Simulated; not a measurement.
A relaxation of cell and atoms of PbHfO3 (cubic perovskite) with the program, at the level r2SCAN. The starting cell comes from a relaxation with PBE.

Input (YAML):
```yaml
crystal:
  lattice:
    - [4.1659153214, 0.0, 0.0]
    - [0.0, 4.1659153214, 0.0]
    - [0.0, 0.0, 4.1659153214]
  atoms:
    - { symbol: Pb, position: [0.0, 0.0, 0.0] }
    - { symbol: Hf, position: [0.5, 0.5, 0.5] }
    - { symbol: O, position: [0.5, 0.5, 0.0] }
    - { symbol: O, position: [0.5, 0.0, 0.5] }
    - { symbol: O, position: [0.0, 0.5, 0.5] }
kpoints:
  mp_grid: { grid: [6, 6, 6] }
hamiltonian:
  xc: r2scan
scf:
  occupations: { method: fermi_dirac, width: 0.02 }
relax:
  f_tol: 0.005
  cell: {}
```

Run as `dft run input.yaml --threads 4 --pin off --max-ram 7372MiB --backend cpu --events-out ev --progress --plain --runs-dir out`. Wall time 5 s on 4 threads of Intel(R) Xeon(R) 6975P-C (Granite Rapids), with other jobs on the host, load about 0.3 per core; peak host memory 0.64 GiB.

Main lines of the log:
```
Functional definition: r2SCAN
Crystal: 5 atoms, lattice volume = 72.299 Å³
Basis set: ecut = 500 eV, 1839 PW (Γ)
Bands: 35, of which v1, the nominal top of the filled ones, is band 29 counted from 1 (28 counted from 0)
Symmetry: 48 space group operations
Space group: Pm-3m (ITA 221)
k-points: 20 of 216
preconditioner: auto → Resta (q_TF=auto, 2.630 Å⁻¹)  ε∞=4.5  [insulator: Δε(μ)=3.052 eV  σ=0.020 eV  ℏωp=32.7 eV]
SCF 1 converged in 8 iterations: F = -29365.439351 eV  dr2 = 4.63e-9
relax step 1: F+E_penalty+E_count = -29365.43935131 eV  P = -4.151 GPa  Ω = 72.299 Å³
SCF 2 converged in 7 iterations: F = -29365.457349 eV  dr2 = 2.76e-7
relax step 2: F+E_penalty+E_count = -29365.45734896 eV  P = +2.258 GPa  Ω = 69.682 Å³
SCF 3 converged in 7 iterations: F = -29365.463076 eV  dr2 = 4.66e-8
relax step 3: F+E_penalty+E_count = -29365.46307642 eV  P = -0.091 GPa  Ω = 70.582 Å³
SCF 4 converged in 4 iterations: F = -29365.463098 eV  dr2 = 1.97e-8
relax step 4: F+E_penalty+E_count = -29365.46309763 eV  P = -0.002 GPa  Ω = 70.547 Å³
SCF 5 converged in 6 iterations: F = -29365.462523 eV  dr2 = 5.83e-12
relax step 5: F+E_penalty+E_count = -29365.46252334 eV  P = +0.006 GPa  Ω = 70.547 Å³  (SCF on a basis re-selected at this cell)
Free energy (F): -29365.462523 eV
Fermi energy:    12.642584 eV
--- Per-component energies (eV) ---
  E_band       = -101.622462
  E_kinetic    = 1235.478806
  E_local      = -8201.256146
  E_nonlocal   = -753.241079
  E_hartree    = 3677.568036
  E_xc         = -713.972167
  E_vxc        = -757.443237
  E_paw        = -17861.708813
  E_vpaw       = 974.590447
  E_vtau       = 45.109875
  E_ewald      = -6749.525241
  E_core_change = 1.191202
--- Forces (eV/Å), atoms counted from 1 ---
  atom   1  Pb      0.00000      0.00000      0.00000
  atom   2  Hf      0.00000      0.00000      0.00000
  atom   3  O       0.00000      0.00000      0.00000
  atom   4  O       0.00000      0.00000      0.00000
  atom   5  O       0.00000      0.00000      0.00000
--- Stress (GPa, compression-positive) ---
        0.006006       0.000000       0.000000
        0.000000       0.006006       0.000000
        0.000000       0.000000       0.006006
  P = ⅓ Tr σ = 0.0060 GPa (0.060 kbar)
--- Relaxed structure (4 steps of the walk, 4 accepted, 1 SCFs on fresh bases) ---
  F+E_penalty+E_count = -29365.46252334 eV
  cell:  # Å, volume = 70.5472 Å³
    - [4.131996, 0.000000, 0.000000]
    - [0.000000, 4.131996, 0.000000]
    - [0.000000, 0.000000, 4.131996]
  atoms:
    - { symbol: Pb, position: [0.000000, 0.000000, 0.000000] }
    - { symbol: Hf, position: [0.500000, 0.500000, 0.500000] }
    - { symbol: O, position: [0.500000, 0.500000, 0.000000] }
    - { symbol: O, position: [0.500000, 0.000000, 0.500000] }
    - { symbol: O, position: [0.000000, 0.500000, 0.500000] }
```

The walk took 4 steps and changed the volume by -2.4 %. The last SCF, on a fresh basis, lies 4.6 meV an atom below the first. At the end: the symmetry is Pm-3m (No. 221, cubic); conventional cell a = 4.132 Å, 14.11 Å³ an atom. Pb has 12 O at 2.92 Å; Hf has 6 O at 2.07 Å; O has 2 Hf at 2.07 Å and 4 Pb at 2.92 Å.

Spin-unpolarised throughout. Whether this structure exists isn't addressed.
